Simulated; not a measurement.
Polymorphs of Be₂ZnTe₂Se

Level of theory: DFT PBE, scalar-relativistic, plane waves, PAW. All cells share a 420 eV cutoff and Γ-centred k meshes spaced at most about 0.3 Å⁻¹ (about 0.25 or finer for metals, 2π included). No spin polarisation.

The zero of energy is the elements' standard structures at the same level; no fitted shifts are applied.

These are static total energies at zero pressure. The comparison covers the computed candidates alone. For metals, differences of a few meV/atom aren't resolved. Weakly bound directions are ill-defined at this level, which has no dispersion term (I4/mmm, P4mm, P-4m2), and this can change margins and order among such cells. Spin–orbit coupling, which can matter for Te, is left out. The zero gap of I4/mmm, P4mm may come from the functional, which often closes small gaps. The reference forms of Se and Te are held partly by dispersion forces, which this level lacks.

Invented guesses were relaxed alike, and ends that match in structure were merged. ΔE counts from the first row. Coordination counts Se or Te atoms around Be and Zn (for each partner element, those within 1.25 times its shortest distance or 1.15 times the sum of covalent radii, where it is the nearest in units of that sum or under 1.3; a plus sign parts groups by distance over the sum of covalent radii; the shortest distance is added where it exceeds 1.18 times the sum of covalent radii). The ends were matched against large subsets of the Crystallography Open Database and the Materials Project, so a missing match doesn't prove that a structure is unreported.

| # | reached from | type and space group | atoms | Å³/atom | coordination | ΔE (meV/atom) | gap on mesh (eV) | in databases |
| --- | --- | --- | --- | --- | --- | --- | --- | --- |
| 1 | LaB2Pt2C type (I4/mmm) | I4/mmm (No. 139) | 6 | 24.3 | Be 4, Zn 4 | 0 | 0.00 | no match |
| 2 | LaYMn2Si2 type (P4mm) | P4mm (No. 99) | 6 | 26.9 | Be 4, Zn 4 | 2 | 0.00 | no match |
| 3 | Zr2SiTe2As type (P-4m2) | P-4m2 (No. 115) | 6 | 25.8 | Be 5, Zn 4 | 210 | 0.00 | no match |
| 4 | CeAlCu2Ni2 type (Cmmm) | Cmmm (No. 65) | 6 | 22.6 | Be 2+4, Zn 4 from 3.5 Å | 521 | 0.00 | no match |
| 5 | random cell | P6/mmm (No. 191) | 6 | 23.5 | Be 6 from 3.6 Å, Zn 2 | 637 | 0.00 | no match |

The first two are tied within the noise. The first: Space group I4/mmm (No. 139), tetragonal, a = 3.754 Å, c = 20.687 Å. Around Be lie 4 Te at 2.45 Å and 4 Be at 2.65 Å; Zn has 4 Se at 2.65 Å; around Te lie 4 Be at 2.45 Å; Se is surrounded by 4 Zn at 2.65 Å. Its energy over the elements is −0.21 eV/atom. It lies below the elements, which doesn't yet make it stable against other compounds or structures. An observed structure of this formula, if there is one, may be missing.

```
Be Zn Te Se
1.0
    -1.87706    1.87706   10.34330
     1.87706   -1.87706   10.34330
     1.87706    1.87706  -10.34330
Be Zn Te Se
2 1 2 1
Direct
  0.75000 0.25000 0.50000
  0.25000 0.75000 0.50000
  0.50000 0.50000 0.00000
  0.32631 0.32631 0.00000
  0.67369 0.67369 0.00000
  0.00000 0.00000 0.00000
```

The second: Space group P4mm (No. 99), tetragonal, a = 3.749 Å, c = 11.487 Å. Be has 4 Te at 2.45 Å and 4 Be at 2.65 Å; around Zn lie 4 Se at 2.65 Å; Te on its first site is surrounded by 4 Be at 2.45 Å; Se is surrounded by 4 Zn at 2.65 Å; 1 more site not described. Counting Se or Te atoms around Be and Zn, the first and the second both have Be 4, Zn 4. Cells relaxed within their symmetry can be saddle points.

```cif
data_structure
_symmetry_space_group_name_H-M 'P4mm'
_symmetry_Int_Tables_number 99
_cell_length_a 3.7488
_cell_length_b 3.7488
_cell_length_c 11.4873
_cell_angle_alpha 90.000
_cell_angle_beta 90.000
_cell_angle_gamma 90.000
_cell_volume 161.44
loop_
_atom_site_label
_atom_site_type_symbol
_atom_site_symmetry_multiplicity
_atom_site_Wyckoff_symbol
_atom_site_fract_x
_atom_site_fract_y
_atom_site_fract_z
_atom_site_occupancy
Be1 Be 2 c 0.50000 0.00000 0.01763 1
Zn1 Zn 1 a 0.00000 0.00000 0.46255 1
Te1 Te 1 b 0.50000 0.50000 0.87991 1
Te2 Te 1 a 0.00000 0.00000 0.15505 1
Se1 Se 1 b 0.50000 0.50000 0.46722 1
```
